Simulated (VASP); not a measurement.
A run of VASP 6.6.1:

File INCAR:

```
SYSTEM = GeS
PREC = Accurate
ENCUT = 520
EDIFF = 1E-6
ISMEAR = -1
SIGMA = 0.02
LREAL = .False.
LASPH = .True.
NELM = 80
ALGO = Normal
ISIF = 2
LWAVE = .False.
LCHARG = .False.
GGA = PE
NBANDS = 17
```

Contents of KPOINTS:

```
Automatic mesh
0
Gamma
  8 8 8
  0 0 0
```

POSCAR

```
GeS
1.0
    0.0000000000      3.0487924771      3.0487924771
    3.0487924771      0.0000000000      3.0487924771
    3.0487924771      3.0487924771      0.0000000000
Ge S
1 1
Direct
    0.0000000000      0.0000000000      0.0000000000
    0.2500000000      0.2500000000      0.2500000000
```

Potentials or basis: VASP PAW PBE potentials, release 64 (Ge_d, S).

The run is started by

```bash
$ cat potpaw_PBE.64/Ge_d/POTCAR potpaw_PBE.64/S/POTCAR > POTCAR
$ mpirun -np 1 vasp_std > vasp.out
```

Hardware: 1 thread of AMD EPYC 9R45 (Zen 5), on a shared host.

Q: How long does it take, and how much memory?

A: Wall time 14 s on 1 thread of AMD EPYC 9R45 (Zen 5), with other jobs on the host, peak memory 0.15 GiB. Counts: scf iterations 14, k points 29.
